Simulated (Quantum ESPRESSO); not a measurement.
## Pt2SeS in Quantum ESPRESSO: the effect of functional

Crystal: Pt2SeS.

```
CELL_PARAMETERS angstrom
4.41594 0.00000 0.00000
-2.20797 3.82432 0.00000
0.00000 0.00000 4.63674
ATOMIC_POSITIONS crystal
Pt 0.33333 0.66667 0.00000
Pt 0.66667 0.33333 0.00000
Se 0.00000 0.00000 0.00000
S 0.00000 0.00000 0.50000
```

The cell was built by a generator and needn't be a form met in nature.

Alike in all runs:

| Property | Result |
| --- | --- |
| Program | Quantum ESPRESSO 7.5 |
| Task | phonons |
| Cutoff | 1170 eV |
| Density cutoff | 4680 eV |
| k mesh | 2 × 2 × 2, shifted |
| Occupations | fermi-dirac, width 0.05 eV |
| Spin | no spin polarisation |

Each run relaxes the cell or the atoms first.

```csv
functional,potentials or basis,relaxed volume (Å³/atom),highest phonon frequency (cm⁻¹)
LDA,PseudoDojo 0.4.1 SR LDA standard,20.54,218
PBEsol,PseudoDojo 0.4.1 SR PBEsol standard,?,?
PW91,PseudoDojo 0.4.1 SR PBE standard,21.98,184
BLYP,PseudoDojo 0.4.1 SR PBE standard,23.43,163
AM05,PseudoDojo 0.4.1 SR PBE standard,20.98,201
vdW-DF-cx,PseudoDojo 0.4.1 SR PBE standard,21.16,202
```

What does the run with functional PBEsol give?

Relaxed volume 20.99 Å³/atom; highest phonon frequency 205 cm⁻¹.

Caveats: all runs use coarse meshes; the mesh is thin for the phonons of a metal; some modes are imaginary; the potentials were made for another functional, which shifts forces and pressure (some runs); the volume moved by over 15 % at a fixed basis, so the end points are rough (some runs); before the sum rule the acoustic modes lie tens of cm⁻¹ from zero, a sign that the density grid also shifts the optical modes (some runs).

Runs at the PBE level aren't shown here.

Wall times: LDA phonon run, 2.9 min; PBEsol phonon run, 3.2 min; AM05 phonon run, 3.2 min; PW91 phonon run, 3.4 min; BLYP phonon run, 3.7 min; vdW-DF-cx phonon run, 4.6 min. They ran on 4 MPI ranks of Arm Neoverse V2. This isn't a like-for-like benchmark. The hosts were shared with other jobs.
